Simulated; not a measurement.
TiO2, ZrO2, HfO2: one prototype (2H monolayer), with Ti, Zr, Hf on the same site. Each was relaxed with r2SCAN, and the gaps are read on those cells (d direct, i indirect). All cells are spin-unpolarised, without nuclear motion, and some may be hypothetical.

(1) Order them by the HSE06 gap, smallest first (an overlap counts as negative).
A. TiO2
B. HfO2
C. ZrO2

(2) And by the lattice length a, shortest first.
A. HfO2
B. TiO2
C. ZrO2

Results:

(1) A (2.66 eV), C (3.15 eV), B (3.55 eV).

(2) B (2.863 Å), A (3.096 Å), C (3.131 Å).

Spin-orbit coupling is left out, which matters wherever the heavy atoms make up the band edges.

The meshes of the hybrids are coarse, so their gaps aren't converged to the digits shown.

Cost: 15 timed runs behind this took 4.4 to 47 s of wall time each (median 9 s), on 2 threads of AMD EPYC 7R13 (Zen 3), plus one NVIDIA H100 GPU for 9 of the runs. Shared hosts; development build.
